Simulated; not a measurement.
All numbers below come from DFT PBE, scalar-relativistic, plane waves, PAW. All cells share a 420 eV cutoff and Γ-centred k meshes spaced at most about 0.3 Å⁻¹ (about 0.25 or finer for metals, 2π included). No spin polarisation.

These are static total energies at zero pressure.

Task: Which of these relaxed structures of Ge2As is the lowest in energy?
A. Space group P6_3/mmc (No. 194), hexagonal, a = 3.779 Å, c = 9.983 Å. Around Ge lie 3 As at 2.72 Å and 3 Ge at 2.78 Å; As is surrounded by 6 Ge at 2.72 Å.
B. Space group P-3m1 (No. 164), trigonal, a = 3.830 Å, c = 4.776 Å. Ge is surrounded by 3 As at 2.70 Å and 3 Ge at 2.77 Å; As has 6 Ge at 2.70 Å.

Result: B. The other, A, lies 42 meV/atom higher. Forms: B anti-cadmium iodide type, P-3m1; A P6_3/mmc. Counting As atoms around Ge (those within 1.25 times the shortest such distance or 1.15 times the sum of covalent radii): B has Ge 3; A has Ge 3. Both come from invented guesses. The lowest form computed isn't among them: it has space group R-3m (No. 166), 25.4 Å³/atom and lies 145 meV/atom below the best shown. Even the lowest of the cells shown lies +0.15 eV/atom against the elements.

In P-3m1 an odd number of electrons in the primitive cell allows no gap without spin; a larger cell or a magnetic state could open one. Cells relaxed within their symmetry can be saddle points. Some structure types and database cells were kept out of the candidates from the start, so a known form may be missing.
